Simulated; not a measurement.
# LaPb3: the cost of one run

Method: DFT PBE, scalar-relativistic, plane waves, PAW.

1 further run of the same task is left out (it didn't finish).

## (1) The starting structure

It takes space group Pm-3m (No. 221, cubic). Conventional cell: a = 4.978 Å, b = 4.978 Å, c = 4.978 Å, α = 90.00°, β = 90.00°, γ = 90.00°. Around La (site symmetry m-3m) lie 12 Pb at 3.52 Å. Pb (site symmetry 4/mmm) has 4 La at 3.52 Å and 8 Pb at 3.52 Å as nearest neighbours.

Coordinates:

```cif
data_structure
_symmetry_space_group_name_H-M 'P 1'
_symmetry_Int_Tables_number 1
_cell_length_a 4.9785
_cell_length_b 4.9785
_cell_length_c 4.9785
_cell_angle_alpha 90.000
_cell_angle_beta 90.000
_cell_angle_gamma 90.000
_cell_volume 123.39
loop_
_atom_site_label
_atom_site_type_symbol
_atom_site_fract_x
_atom_site_fract_y
_atom_site_fract_z
_atom_site_occupancy
La1 La 0.00000 0.00000 0.00000 1
Pb1 Pb 0.00000 0.50000 0.50000 1
Pb2 Pb 0.50000 0.50000 0.00000 1
Pb3 Pb 0.50000 0.00000 0.50000 1
```

An earlier run at PBE left this cell at 30.848 Å³/atom and 0.00 GPa (8×8×8 mesh).

The changes: atom 3 (Pb) moved 0.08 Å along z; atom 2 (Pb) moved 0.12 Å along z; strain e2 = +0.01, atoms carried along; strain e1 = +0.02, atoms carried along; all atoms moved at random (σ = 0.15 Å), cell strained at random (1 %); all atoms moved at random (σ = 0.15 Å), cell strained at random (1 %).

## (2) Atom 3 (Pb) moved 0.08 Å along z

Input file input.yaml:

```yaml
crystal:
  lattice:
    - [4.9784636327, 0.0, 0.0]
    - [0.0, 4.9784636327, 0.0]
    - [0.0, 0.0, 4.9784636327]
  atoms:
    - { symbol: La, position: [0.0, 0.0, 0.0] }
    - { symbol: Pb, position: [0.0, 0.5, 0.5] }
    - { symbol: Pb, position: [0.5, 0.5, 0.0160692145] }
    - { symbol: Pb, position: [0.5, 0.0, 0.5] }
basis:
  ecutwfc: 420
  ecutrho_ratio: 4
kpoints:
  mp_grid: { grid: [8, 8, 8] }
hamiltonian:
  xc: pbe
scf:
  occupations: { method: gaussian, width: 0.05 }
output:
  forces: true
  stress: true
  eigenvalues: true
  write_density: true
  write_potential: true
  elf: true
  volumetric_format: npy
```

Command:

```sh
$ dft run input.yaml --threads 4 --pin off --max-ram 7168MiB --backend cpu --events-out ev --progress --plain --runs-dir out
```

Q: Estimate wall time and peak memory on 4 threads of Intel Xeon Platinum 8488C (Sapphire Rapids), shared host.

About 7.2 s, with a peak of 0.62 GiB.
